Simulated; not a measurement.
An input:

```yaml
crystal:
  lattice:
    - [4.3018983448, 0.0, 0.0]
    - [-2.1509491724, 3.7255532511, 0.0]
    - [0.0, 0.0, 2.4630173138]
  atoms:
    - { symbol: Si, position: [1.0, 0.0, 0.0] }
    - { symbol: Si, position: [0.3333333333, 0.6666666667, 0.5] }
    - { symbol: Si, position: [0.6666666667, 0.3333333333, 0.5] }
hamiltonian:
  xc: revpbe
  pseudopotentials:
    kind: paw
    paw:
      Si: "pseudopotentials/Si.paw"
basis:
  ecutwfc: 420
  fft_grid_basis: typed
kpoints:
  mp_grid: { grid: [9, 9, 14], shift: [0, 0, 0] }
magnetization:
  spin_polarized: false
scf:
  occupations: { method: fermi_dirac, width: 0.1 }
  lower_state_search: "off"
output:
  stress: true
  write_density: true
  write_potential: true
  elf: true
  volumetric_format: npy
```

Output

```
Engine: dft, x86_64-unknown-linux-gnu
Pseudopotentials: kind: paw
Pseudopotential: Si, paw, valence charge 4, recommended cutoff 420 eV (normal) 
Functional definition: revPBE
  parameter kappa = 1.245
  parameter beta = 0.06672455060314922
  exchange = pbe_x(kappa = kappa, mu = beta*pi^2/3)
  correlation = pbe_c(beta = beta)
Crystal: 3 atoms, lattice volume = 39.475 Å³
Basis set: ecut = 420 eV, 747 PW (Γ)
Bands: 10, of which v1, the nominal top of the filled ones, is band 6 counted from 1 (5 counted from 0)
Symmetry: 24 space group operations
Space group: P6/mmm (ITA 191), of the structure as read, at distance tolerance 3.4e-5 Å
k-points: 96 of 1134
Non-local potential: Si, projectors of the file, l = 0: 2, l = 1: 2, l = 2: 2
PAW form: soft (Blöchl's): semilocal exchange-correlation on the pseudo side does not see the compensation charge
PAW frozen core: Si, regenerated for the run's functional, and the local potential with it (the file was generated under x = pbe(κ = 0.804, μ = 0.2195149727645171), c = pbe(β = 0.06672455060314922))
PAW one-centre angular grid: Si, 110 points (default); XC on 64 Gauss nodes
Initial density: superposition of atomic densities (neutral atoms: chi_scale 0, normalization atom), corrected by the library's trained network
Initial wavefunctions: pseudopotential atomic-orbital guess
Functional: x = revpbe(κ = 1.245, μ = 0.2195149727645171), c = pbe(β = 0.06672455060314922)
SCF iter   1: F=—  HF=-1912.330579 eV  |F-HF|=—  |Δ(HF+E_count)|=         —  Δρ=3.52e-3  dr2=4.92e-3  ethr=1.77e-3  ⟨swp⟩=5.2  Hψ=6779  notcnv=0
SCF iter   2: F=—  HF=-1912.330259 eV  |F-HF|=—  |Δ(HF+E_count)|=   3.20e-4  Δρ=2.06e-3  dr2=1.54e-3  ethr=4.10e-5  ⟨swp⟩=1.1  Hψ=1755  notcnv=0
SCF iter   3: F=—  HF=-1912.330039 eV  |F-HF|=—  |Δ(HF+E_count)|=   2.20e-4  Δρ=2.58e-4  dr2=7.55e-5  ethr=1.28e-5  ⟨swp⟩=2.1  Hψ=1524  notcnv=0
SCF iter   4: F=—  HF=-1912.330017 eV  |F-HF|=—  |Δ(HF+E_count)|=   2.21e-5  Δρ=5.31e-5  dr2=5.34e-7  ethr=6.29e-7  ⟨swp⟩=2.4  Hψ=1469  notcnv=0
iter 5 did not close the SCF: its close was put off for the readings that it lacked (scf_convergence_deferred on its scf_iter line)
SCF iter   5: F=-1912.330017 eV  HF=-1912.330017 eV  |F-HF|=6.18e-9  |Δ(HF+E_count)|=   2.89e-7  Δρ=5.76e-6  dr2=1.99e-8  ethr=4.45e-9  ⟨swp⟩=2.1  Hψ=1541  notcnv=0
SCF iter   6: F=-1912.330017 eV  HF=-1912.330017 eV  |F-HF|=2.30e-10  |Δ(HF+E_count)|=   3.03e-9  Δρ=9.33e-7  dr2=1.31e-10  ethr=1.65e-10  ⟨swp⟩=4.9  Hψ=5127  notcnv=0
SCF 1 converged in 6 iterations: F = -1912.330017 eV  dr2 = 1.31e-10
SCF converged after 6 iterations
Free energy (F): -1912.330017 eV
Harris-Foulkes:  -1912.330017 eV  (|F-HF|=2.30e-10)
Internal energy: -1912.291889 eV  (E = F + TS)
E sigma→0 (E₀):  -1912.310953 eV
Entropy (-TS):   -0.038128 eV (-12.709 meV/atom)
Fermi energy:    12.053365 eV
--- Per-component energies (eV) ---
  E_band       = 72.785928
  E_kinetic    = 129.754730
  E_local      = 17.277048  (includes V_loc(G=0)·N_el)
  E_nonlocal   = 75.851702
  E_hartree    = 1.130427
  E_xc         = -170.851949
  E_vxc        = -146.839455  (∫ρ·V_xc dr)
  E_paw        = -1543.342051  (= ΣΔE_a)
  E_vpaw       = -5.518963  (= ΣTr[D̂ρ^β])
  E_aug_tail   = 0.000022  (compensation charges beyond the density's cutoff)
  E_ewald      = -422.054922
  E_core_change = -0.056896  (= ΣΔE_core)
  E_smearing   = -0.038128  (= −TS)
  E_closure    = 0.000000  (closes the sum)
  Σ components = -1912.330017   (vs F -1912.330017, Δ=0.00e0)
--- Stress (GPa, compression-positive) ---
       13.406175       0.000000      -0.000000
        0.000000      13.406175      -0.000000
       -0.000000      -0.000000      19.958955
  P = ⅓ Tr σ = 15.5904 GPa (155.904 kbar)
--- Band table (eV; the first three rows and the last of 96) ---
  k-point 0: bands = ["-3.2217", "6.7061", "6.8963", "7.0749", "7.0749", "7.1353", "7.1353", "18.9311", "19.9633", "24.1130"]
  k-point 1: bands = ["-3.0995", "6.8224", "7.0122", "7.1872", "7.1872", "7.2514", "7.2514", "16.4782", "22.3488", "23.6530"]
  k-point 2: bands = ["-2.7334", "7.1680", "7.3574", "7.5232", "7.5232", "7.5999", "7.5999", "13.7270", "21.4235", "22.7935"]
  k-point 95: bands = ["5.4054", "5.8627", "5.8627", "6.2723", "6.2723", "6.6704", "13.8603", "15.4345", "15.4345", "16.5582"]
```

The revPBE equation of state behind this (3 atoms in its input) needed 1.4 s of wall time on 2 threads (processor not recorded). The program was a development build.
